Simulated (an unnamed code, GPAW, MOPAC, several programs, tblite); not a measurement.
**What each method gives for YN (honeycomb monolayer)**

YN (honeycomb monolayer), relaxed with r2SCAN in the unnamed code, was computed with several methods. The sheet's in-plane cell has a = 3.795 Å, b = 3.795 Å (γ = 120.0°), and its outermost atoms lie 0.00 Å apart along the normal. Y has 3 N at 2.19 Å; N has 3 Y at 2.19 Å. All values are calculated for a non-magnetic cell, which may be hypothetical.

```cif
data_structure
_symmetry_space_group_name_H-M 'P 1'
_symmetry_Int_Tables_number 1
_cell_length_a 3.7954
_cell_length_b 3.7954
_cell_length_c 24.6000
_cell_angle_alpha 90.000
_cell_angle_beta 90.000
_cell_angle_gamma 120.000
_cell_volume 306.89
loop_
_atom_site_label
_atom_site_type_symbol
_atom_site_fract_x
_atom_site_fract_y
_atom_site_fract_z
_atom_site_occupancy
Y1 Y 0.33333 0.66667 0.33333 1
N1 N 0.66667 0.33333 0.33333 1
```
Periodic in the plane only; c spans the vacuum.

Gaps and times are for a single point on this cell. Times are rough, from shared hosts (Arm Neoverse N1), and each method has its own mesh and cell size. A dagger marks a closed or tiny gap in a crystal that DFT finds insulating: a failure of the method or a wrong SCF state. PM6 (MOPAC), PM7 (MOPAC), GFN1-xTB (tblite) treat a cluster of cells at its zone centre, which samples few k points: where these miss a band edge, the gap comes out too large for that reason alone. Gaps from k meshes are read at a limited set of points (mesh, symmetry points, PBE's band edges), so each method's own least gap may be somewhat smaller. xTB and the PM methods were fitted mostly to molecules, and can miss a solid's gap by electronvolts. Minimal bases can be far off for gaps. GLLB-SC's gap includes the derivative discontinuity. d marks a direct gap, i an indirect one (no mark: not told apart).

| method | kind | gap (eV) | atoms computed | processor time |
| --- | --- | --- | --- | --- |
| GFN1-xTB (tblite) | tight binding | 0.00† | 18 | – |
| PM6 (MOPAC) | semi-empirical | 6.85 | 18 | – |
| light PBE (260 eV and a coarse mesh) | light plane-wave | 0.79 i | 2 | 6.5 s |
| PM7 (MOPAC) | semi-empirical | 3.64 | 18 | – |
| PBE/single zeta (GPAW) | small basis | 1.26 i | 2 | – |
| PBE | semilocal | 0.80 i | 2 | 22 s |
| r2SCAN | semilocal | 1.14 i | 2 | 53 s |
| GLLB-SC (GPAW) | model potential | 3.16 | 2 | – |

Against r2SCAN (1.14 eV) and with closed or daggered gaps left aside, the nearest gap at the points sampled is that of PBE/single zeta (GPAW) (+0.12 eV) and the farthest that of PM6 (MOPAC) (+5.71 eV). r2SCAN is only a yardstick of convenience: semilocal gaps usually lie below measured ones, which GLLB-SC and hybrids aim to mend.

Runs without a result: GFN2-xTB (tblite) (single point).

The PAW potentials are those of the set soft_1; totals can't be set beside those of other sets.
